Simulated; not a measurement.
The calculation used DFT PBE, scalar-relativistic, plane waves, PAW. Settings: cutoff 420 eV, Γ-centred meshes spaced at most about 0.3 Å⁻¹, and about 0.25 Å⁻¹ or finer for metals (2π included), Gaussian smearing. No spin polarisation.

Each guess is relaxed in cell and atoms at zero pressure, on a coarse mesh first where it starts far from rest and then on a converged one. The steps can't lower the symmetry of the start, but it can rise. Energies are static (0 K, no zero-point motion).

Two unrelaxed guesses for Sc₂Ta:

A.

```
CELL_PARAMETERS angstrom
3.72923 0.00000 0.00000
-1.86461 3.22961 0.00000
0.00000 0.00000 3.85479
ATOMIC_POSITIONS crystal
Sc 0.33333 0.66667 0.50000
Sc 0.66667 0.33333 0.50000
Ta 0.00000 0.00000 0.00000
```

B.

```
CELL_PARAMETERS angstrom
4.25723 0.00000 0.00000
0.00000 4.25723 0.00000
0.00000 0.00000 5.79683
ATOMIC_POSITIONS crystal
Sc 0.00000 0.50000 0.50000
Sc 0.50000 0.00000 0.50000
Ta 0.00000 0.00000 0.00000
```

Question: Where do they end, and which end is lower?

Answer: A ends lower, by 0.39 eV/atom. A: P6/mmm at 15.5 Å³/atom → P6/mmm at 20.9 Å³/atom; B: P4/mmm at 35.0 Å³/atom → P4/mmm at 25.7 Å³/atom. Counting all near atoms (those within 1.25 times the shortest distance at each site; a plus sign parts nearer from farther groups), the end of A has Sc 11, Ta 14 and the end of B has Sc 6+4, Ta 10. End of A. Conventional cell: a = 4.956 Å, c = 2.952 Å. Sc has 5 Sc at 2.86–2.95 Å and 6 Ta at 3.22 Å; Ta has 2 Ta at 2.95 Å and 12 Sc at 3.22 Å. End of B. Conventional cell: a = 5.082 Å, c = 2.991 Å. Sc has 4 Ta at 2.95 Å, 2 Sc at 2.99 Å and 4 Sc at 3.59 Å; around Ta lie 8 Sc at 2.95 Å and 2 Ta at 2.99 Å.

Shaken at random and relaxed again, the end of A came back. Shaken at random and relaxed again, the end of B came back. Neither end is the lowest form computed: that has Sc and Ta ordered on hcp sites, space group Cmcm (No. 63) and lies 85 meV/atom below the better end. Even the lowest of the cells shown lies +0.18 eV/atom against the elements. These runs have no spin–orbit coupling, which can matter for Ta. Some candidate types were left out of the draw beforehand, so a known form may be missing.
